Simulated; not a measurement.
An input:

```yaml
crystal:
  lattice:
    - [0.0, 2.3745713231, 2.3745713231]
    - [2.3745713231, 0.0, 2.3745713231]
    - [2.3745713231, 2.3745713231, 0.0]
  atoms:
    - { symbol: Mn, position: [0.125, 0.125, 0.125], spin: 1.172 }
    - { symbol: Mn, position: [0.875, 0.875, 0.875], spin: -1.172 }
hamiltonian:
  xc: pbesol
  pseudopotentials:
    kind: paw
    paw:
      Mn: "pseudopotentials/Mn.paw"
basis:
  ecutwfc: 420
  fft_grid_basis: typed
kpoints:
  mp_grid: { grid: [13, 13, 13], shift: [0, 0, 0] }
magnetization:
  spin_polarized: true
scf:
  occupations: { method: fermi_dirac, width: 0.05 }
  lower_state_search: "off"
output:
  stress: true
```

Output

```
Warning: the record states the generating functional pbe (its physics header spells it `PBE`), which answers neither for hamiltonian.xc's functional nor for the pbesol family's — results may be inconsistent (PPs are generated against a specific XC)
Engine: dft, aarch64-unknown-linux-gnu
Pseudopotentials: kind: paw
Pseudopotential: Mn, paw, valence charge 15, recommended cutoff 420 eV (normal) 
Functional definition: PBEsol
  exchange = pbesol_x
  correlation = pbesol_c
Crystal: 2 atoms, lattice volume = 26.778 Å³
Basis set: ecut = 420 eV, 531 PW (Γ)
Bands: 21, of which v1, the nominal top of the filled ones, is band 15 counted from 1 (14 counted from 0)
Symmetry: 24 space group operations
Space group: F-43m (ITA 216), of the structure as read, at distance tolerance 3.0e-5 Å
Magnetic group: BNS 227.130 (UNI 1632), of the structure as read, at distance tolerance 3.0e-5 Å
k-points: 84 of 2197 (time reversal used)
Non-local potential: Mn, projectors of the file, l = 0: 3, l = 1: 2, l = 2: 3, l = 3: 1
PAW form: soft (Blöchl's): semilocal exchange-correlation on the pseudo side does not see the compensation charge
PAW frozen core: Mn, regenerated for the run's functional, and the local potential with it (the file was generated under x = pbe(κ = 0.804, μ = 0.2195149727645171), c = pbe(β = 0.06672455060314922))
PAW one-centre angular grid: Mn, 590 points (default); XC on 64 Gauss nodes
Initial density: superposition of atomic densities (chi_scale 0.1, normalization cell)
Starting moments: Σ|m| = 2.344 μB on 2 of 2 sites
Starting magnetic order: antiferromagnet; an inversion exchanges its spin sublattices: spin-degenerate at every k-point
Initial wavefunctions: pseudopotential atomic-orbital guess
Functional: x = pbesol(κ = 0.804, μ = 0.12345679012345678), c = pbesol(β = 0.046)
iter 1 solved again at ethr=2.51e-3 eV; its pass at ethr=3.10e-3 eV (dr2=7.52e-1 eV) is discarded
SCF iter   1: F=—  HF=-7734.683740 eV  |F-HF|=—  |Δ(HF+E_count)|=         —  Δρ=3.66e-2 (↑3.66e-2 ↓3.66e-2)  dr2=7.57e-1  dr2_m=7.50e-2  M=0.000 μB ∫|m|=1.885 μB  β_m=0.30  ethr=2.51e-3  ⟨swp⟩=1.0  Hψ=18253  notcnv=0
spin=Collinear: Kerker preconditioning applied to the charge; magnetization (m = ρ↑ − ρ↓) channel mixes plain (no charge-response kernel on spin).
SCF iter   2: F=—  HF=-7734.618688 eV  |F-HF|=—  |Δ(HF+E_count)|=   6.51e-2  Δρ=2.87e-2 (↑2.87e-2 ↓2.87e-2)  dr2=5.06e-1  dr2_m=4.83e-2  M=0.000 μB ∫|m|=1.861 μB  β_m=0.30  ethr=2.51e-3  ⟨swp⟩=1.0  Hψ=3528  notcnv=0
SCF iter   3: F=—  HF=-7734.453493 eV  |F-HF|=—  |Δ(HF+E_count)|=   1.65e-1  Δρ=1.21e-2 (↑1.21e-2 ↓1.21e-2)  dr2=2.23e-2  dr2_m=2.64e-2  M=-0.000 μB ∫|m|=1.855 μB  β_m=0.30  ethr=1.69e-3  ⟨swp⟩=2.1  Hψ=5668  notcnv=0
SCF iter   4: F=—  HF=-7734.456126 eV  |F-HF|=—  |Δ(HF+E_count)|=   2.63e-3  Δρ=9.37e-3 (↑9.37e-3 ↓9.37e-3)  dr2=5.71e-3  dr2_m=1.87e-2  M=0.000 μB ∫|m|=1.834 μB  β_m=0.30  ethr=7.45e-5  ⟨swp⟩=2.1  Hψ=5648  notcnv=0  defer=4
...
SCF iter  15: F=—  HF=-7734.469792 eV  |F-HF|=—  |Δ(HF+E_count)|=   1.90e-4  Δρ=2.65e-3 (↑2.65e-3 ↓2.65e-3)  dr2=1.99e-7  dr2_m=1.73e-3  M=0.000 μB ∫|m|=1.665 μB  β_m=0.30  ethr=1.40e-10  ⟨swp⟩=5.2  Hψ=13650  notcnv=0
Mixer restart at iter 15: flushing history
spin-set hold released at iteration 15 (site moments contracting): the magnetisation degrees of freedom join the quasi-Newton model from the next iteration; the mixer history was flushed
SCF iter  16: F=—  HF=-7734.469962 eV  |F-HF|=—  |Δ(HF+E_count)|=   1.71e-4  Δρ=2.51e-3 (↑2.51e-3 ↓2.51e-3)  dr2=2.68e-7  dr2_m=1.55e-3  M=0.000 μB ∫|m|=1.652 μB  β_m=0.12  ethr=1.40e-10  ⟨swp⟩=3.2  Hψ=7451  notcnv=0  defer=16
SCF iter  17: F=—  HF=-7734.470486 eV  |F-HF|=—  |Δ(HF+E_count)|=   5.23e-4  Δρ=2.11e-3 (↑2.10e-3 ↓2.11e-3)  dr2=5.66e-7  dr2_m=1.09e-3  M=-0.000 μB ∫|m|=1.609 μB  β_m=0.17  ethr=1.40e-10  ⟨swp⟩=4.2  Hψ=9449  notcnv=0  defer=16
SCF iter  18: F=—  HF=-7734.470824 eV  |F-HF|=—  |Δ(HF+E_count)|=   3.38e-4  Δρ=1.30e-3 (↑1.30e-3 ↓1.17e-3)  dr2=2.30e-5  dr2_m=3.70e-4  M=0.000 μB ∫|m|=1.556 μB  β_m=0.62  ethr=1.40e-10  ⟨swp⟩=4.3  Hψ=11039  notcnv=0  defer=18
SCF iter  19: F=—  HF=-7734.472050 eV  |F-HF|=—  |Δ(HF+E_count)|=   1.23e-3  Δρ=9.61e-4 (↑9.61e-4 ↓2.07e-4)  dr2=1.91e-4  dr2_m=7.39e-5  M=0.001 μB ∫|m|=1.384 μB  β_m=0.62  ethr=1.40e-10  ⟨swp⟩=5.2  Hψ=11442  notcnv=0  defer=18
SCF iter  20: F=—  HF=-7734.472428 eV  |F-HF|=—  |Δ(HF+E_count)|=   3.77e-4  Δρ=2.42e-3 (↑1.98e-3 ↓2.42e-3)  dr2=5.04e-3  dr2_m=2.23e-5  M=-0.004 μB ∫|m|=1.309 μB  β_m=0.36  ethr=1.40e-10  ⟨swp⟩=4.4  Hψ=10501  notcnv=0  defer=18  recentre
SCF iter  21: F=—  HF=-7734.472224 eV  |F-HF|=—  |Δ(HF+E_count)|=   2.03e-4  Δρ=3.45e-4 (↑3.45e-4 ↓1.51e-4)  dr2=1.52e-5  dr2_m=1.37e-5  M=0.000 μB ∫|m|=1.305 μB  β_m=0.68  ethr=1.40e-10  ⟨swp⟩=4.0  Hψ=9545  notcnv=0  defer=19
SCF iter  22: F=—  HF=-7734.472261 eV  |F-HF|=—  |Δ(HF+E_count)|=   3.73e-5  Δρ=7.34e-5 (↑5.76e-5 ↓7.34e-5)  dr2=6.13e-7  dr2_m=8.07e-7  M=0.000 μB ∫|m|=1.243 μB  β_m=0.69  ethr=1.40e-10  ⟨swp⟩=4.1  Hψ=9494  notcnv=0  defer=20
SCF iter  23: F=—  HF=-7734.472262 eV  |F-HF|=—  |Δ(HF+E_count)|=   7.46e-7  Δρ=3.70e-5 (↑3.41e-5 ↓3.70e-5)  dr2=2.60e-7  dr2_m=2.23e-7  M=0.000 μB ∫|m|=1.244 μB  β_m=0.58  ethr=1.40e-10  ⟨swp⟩=3.0  Hψ=7036  notcnv=0  defer=21
iter 24 did not close the SCF: its close was put off for a magnetic moment that had not settled (scf_convergence_deferred on its scf_iter line)
SCF iter  24: F=-7734.472263 eV  HF=-7734.472263 eV  |F-HF|=1.97e-8  |Δ(HF+E_count)|=   3.72e-7  Δρ=1.85e-5 (↑1.85e-5 ↓1.77e-5)  dr2=2.07e-9  dr2_m=8.01e-8  M=-0.000 μB ∫|m|=1.247 μB  β_m=0.79  ethr=1.40e-10  ⟨swp⟩=2.8  Hψ=13458  notcnv=0
SCF iter  25: F=-7734.472263 eV  HF=-7734.472263 eV  |F-HF|=3.03e-10  |Δ(HF+E_count)|=   2.51e-7  Δρ=1.65e-6 (↑1.41e-6 ↓1.65e-6)  dr2=7.35e-10  dr2_m=2.97e-10  M=-0.000 μB ∫|m|=1.252 μB  ethr=6.89e-12  ⟨swp⟩=2.1  Hψ=13594  notcnv=0
SCF 1 converged in 25 iterations: F = -7734.472263 eV  dr2 = 7.35e-10
SCF converged after 25 iterations
Magnetization: -0.0000 μB (15.0000 up, 15.0000 down)
Absolute magnetization: 1.2519 μB (∫|ρ↑−ρ↓|, with the PAW one-centre terms)
Spin contamination: 0.1731 ħ² per cell (⟨S²⟩ above its minimum at these occupations)
Per-site moments (μB) at R_I (Å): [(0.5523073351775544, 0.8482811241723331), (-0.5523074227854646, 0.8482811241723331)]
Free energy (F): -7734.472263 eV
Harris-Foulkes:  -7734.472263 eV  (|F-HF|=3.03e-10)
Internal energy: -7734.461462 eV  (E = F + TS)
E sigma→0 (E₀):  -7734.466862 eV
Entropy (-TS):   -0.010801 eV (-5.400 meV/atom)
Fermi energy:    15.200107 eV
--- Per-component energies (eV) ---
  E_band       = -456.393453
  E_kinetic    = 625.055199
  E_local      = -4126.613865  (includes V_loc(G=0)·N_el)
  E_nonlocal   = 486.479263
  E_hartree    = 1725.345995
  E_xc         = -229.079288
  E_vxc        = -294.685287  (∫ρ·V_xc dr)
  E_paw        = -2541.051901  (= ΣΔE_a)
  E_vpaw       = -597.318590  (= ΣTr[D̂ρ^β])
  E_aug_tail   = -0.000019  (compensation charges beyond the density's cutoff)
  E_ewald      = -3674.936146
  E_core_change = 0.339301  (= ΣΔE_core)
  E_smearing   = -0.010801  (= −TS)
  E_closure    = -0.000000  (closes the sum)
  Σ components = -7734.472263   (vs F -7734.472263, Δ=0.00e0)
--- Stress (GPa, compression-positive) ---
       17.543540      -0.000000       0.000000
        0.000000      17.543540      -0.000000
        0.000000      -0.000000      17.543540
  P = ⅓ Tr σ = 17.5435 GPa (175.435 kbar)
```

The PBEsol equation of state behind this (2 atoms in its input) needed 15 s of wall time on 2 threads (processor not recorded). The program was a development build.
